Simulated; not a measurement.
An input:

```yaml
crystal:
  lattice:
    - [-1.5463272233, 1.5463272233, 1.5463272233]
    - [1.5463272233, -1.5463272233, 1.5463272233]
    - [1.5463272233, 1.5463272233, -1.5463272233]
  atoms:
    - { symbol: Os, position: [0.0, 0.0, 0.0] }
hamiltonian:
  xc: pbe
  pseudopotentials:
    kind: paw
    paw:
      Os: "pseudopotentials/Os.paw"
basis:
  ecutwfc: 420
  fft_grid_basis: typed
kpoints:
  mp_grid: { grid: [23, 23, 23], shift: [0, 0, 0] }
magnetization:
  spin_polarized: false
scf:
  occupations: { method: fermi_dirac, width: 0.1 }
output:
  write_density: true
  write_potential: true
  elf: true
  volumetric_format: npy
```

Output

```
Engine: dft, x86_64-unknown-linux-gnu
Pseudopotentials: kind: paw
Pseudopotential: Os, paw, valence charge 16, recommended cutoff 420 eV (normal) 
Functional definition: PBE
  parameter kappa = 0.804
  parameter beta = 0.06672455060314922
  exchange = pbe_x(kappa = kappa, mu = beta*pi^2/3)
  correlation = pbe_c(beta = beta)
Crystal: 1 atoms, lattice volume = 14.790 Å³
Basis set: ecut = 420 eV, 321 PW (Γ)
Bands: 12, of which v1, the nominal top of the filled ones, is band 8 counted from 1 (7 counted from 0)
Symmetry: 48 space group operations
Space group: Im-3m (ITA 229), of the structure as read, at distance tolerance 2.5e-5 Å
k-points: 364 of 12167
Non-local potential: Os, projectors of the file, l = 0: 3, l = 1: 2, l = 2: 2, l = 3: 1
PAW form: soft (Blöchl's): semilocal exchange-correlation on the pseudo side does not see the compensation charge
PAW one-centre angular grid: Os, 590 points (default); XC on 64 Gauss nodes
Initial density: superposition of atomic densities (neutral atoms: chi_scale 0, normalization atom), corrected by the library's trained network
Initial wavefunctions: pseudopotential atomic-orbital guess
Functional: x = pbe(κ = 0.804, μ = 0.2195149727645171), c = pbe(β = 0.06672455060314922)
SCF iter   1: F=—  HF=-11383.681381 eV  |F-HF|=—  |Δ(HF+E_count)|=         —  Δρ=5.59e-3  dr2=2.20e-3  ethr=1.77e-3  ⟨swp⟩=5.0  Hψ=21873  notcnv=0
SCF iter   2: F=—  HF=-11383.680842 eV  |F-HF|=—  |Δ(HF+E_count)|=   5.39e-4  Δρ=2.42e-3  dr2=1.55e-4  ethr=1.38e-5  ⟨swp⟩=2.5  Hψ=9430  notcnv=0
SCF iter   3: F=—  HF=-11383.681075 eV  |F-HF|=—  |Δ(HF+E_count)|=   2.32e-4  Δρ=9.43e-4  dr2=2.21e-5  ethr=9.67e-7  ⟨swp⟩=1.2  Hψ=4709  notcnv=0
SCF iter   4: F=—  HF=-11383.681116 eV  |F-HF|=—  |Δ(HF+E_count)|=   4.11e-5  Δρ=3.68e-5  dr2=4.54e-8  ethr=1.38e-7  ⟨swp⟩=2.0  Hψ=5760  notcnv=0
iter 5 did not close the SCF: its close was put off for the readings that it lacked (scf_convergence_deferred on its scf_iter line)
SCF iter   5: F=-11383.681116 eV  HF=-11383.681116 eV  |F-HF|=6.00e-11  |Δ(HF+E_count)|=   6.10e-8  Δρ=2.01e-6  dr2=2.85e-10  ethr=2.84e-10  ⟨swp⟩=2.6  Hψ=7599  notcnv=0
SCF iter   6: F=-11383.681116 eV  HF=-11383.681116 eV  |F-HF|=1.82e-12  |Δ(HF+E_count)|=  3.09e-11  Δρ=2.03e-7  dr2=2.26e-12  ethr=1.78e-12  ⟨swp⟩=1.0  Hψ=12264  notcnv=0
SCF 1 converged in 6 iterations: F = -11383.681116 eV  dr2 = 2.26e-12
SCF converged after 6 iterations
Free energy (F): -11383.681116 eV
Harris-Foulkes:  -11383.681116 eV  (|F-HF|=1.82e-12)
Internal energy: -11383.632924 eV  (E = F + TS)
E sigma→0 (E₀):  -11383.657020 eV
Entropy (-TS):   -0.048191 eV (-48.191 meV/atom)
Fermi energy:    24.606478 eV
--- Per-component energies (eV) ---
  E_band       = -86.665650
  E_kinetic    = 562.067996
  E_local      = -839.664827  (includes V_loc(G=0)·N_el)
  E_nonlocal   = -2.022207
  E_hartree    = 342.909213
  E_xc         = -266.234541
  E_vxc        = -283.399827  (∫ρ·V_xc dr)
  E_paw        = -9011.784697  (= ΣΔE_a)
  E_vpaw       = -209.465191  (= ΣTr[D̂ρ^β])
  E_aug_tail   = -0.000072  (compensation charges beyond the density's cutoff)
  E_ewald      = -2168.903790
  E_smearing   = -0.048191  (= −TS)
  E_closure    = 0.000000  (closes the sum)
  Σ components = -11383.681116   (vs F -11383.681116, Δ=0.00e0)
--- Band table (eV; the first three rows and the last of 364) ---
  k-point 0: bands = ["-62.0414", "-21.0105", "-21.0105", "-21.0105", "13.8748", "21.3566", "21.3566", "21.3566", "24.5546", "24.5546", "39.8903", "39.8903"]
  k-point 1: bands = ["-62.0398", "-21.0283", "-21.0163", "-21.0105", "13.9644", "21.3108", "21.3520", "21.4380", "24.4862", "24.5568", "39.9544", "40.0341"]
  k-point 2: bands = ["-62.0352", "-21.0801", "-21.0333", "-21.0105", "14.2279", "21.1795", "21.3311", "21.6804", "24.3124", "24.5652", "40.1215", "40.4587"]
  k-point 363: bands = ["-61.8903", "-21.6651", "-21.6622", "-21.6622", "17.5124", "17.5241", "26.8212", "26.8212", "26.9212", "32.0423", "32.4290", "32.4290"]
```

Command:

```sh
dft run input.yaml --threads 1 --pin off --max-ram 3584MiB --backend cpu --events-out ev --progress --plain --runs-dir out
```

On 1 thread of Intel(R) Xeon(R) Platinum 8259CL CPU @ 2.50GHz (Skylake/Cascade Lake) (shared host) this took about 4.6 s of wall time and 4.6 s of CPU time.
